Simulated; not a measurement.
# AlIn2N3 and its competing phases

All numbers below come from DFT PBE, scalar-relativistic, plane waves, PAW. Settings: cutoff 420 eV, Γ-centred meshes spaced at most about 0.3 Å⁻¹ (2π included), Gaussian smearing. No spin polarisation.

Formation energies are uncorrected and refer to the elements' standard structures at the same level (N₂ as a molecule).

All energies are static (0 K, no zero-point motion).

The competitors are the elements and 5 reference phases of this chemical system (from databases or known types: Al2InN3, AlIn2N3, AlInN2, AlN, InN), relaxed at the same level; other known phases may be missing.

The candidate was reached from: Al and In ordered on zinc blende sites.

```
CELL_PARAMETERS angstrom
-1.70083 1.70083 7.28298
1.70083 -1.70083 7.28298
1.70083 1.70083 -7.28298
ATOMIC_POSITIONS crystal
Al 0.00000 0.00000 0.00000
In 0.65847 0.65847 0.00000
In 0.34153 0.34153 0.00000
N 0.43431 0.93431 0.50000
N 0.06569 0.56569 0.50000
N 0.75000 0.25000 0.50000
```

Question: Where does it stand against these competitors?

Answer: Not stable. Its formation energy is -0.304 eV/atom. The lowest competing mixture at this composition is this:

```
 phase       space group   source  share of atoms  ΔE_f (eV/atom)
    In                 -  element          0.3333         -0.0017
N₂ gas                 -  element          0.3333           0.000
   AlN  P6_3mc (No. 186)      COD          0.3333          -1.368
```

The lowest database cell of In (-0.0017) lies slightly below the reference, hence the non-zero entry.

The mixture lies at -0.457 eV/atom, and the candidate lies 153 meV/atom above it. The candidate matches no cell in the subsets of the Crystallography Open Database and the Materials Project at hand. At finite temperature the entropy of the gas favours decomposition further.
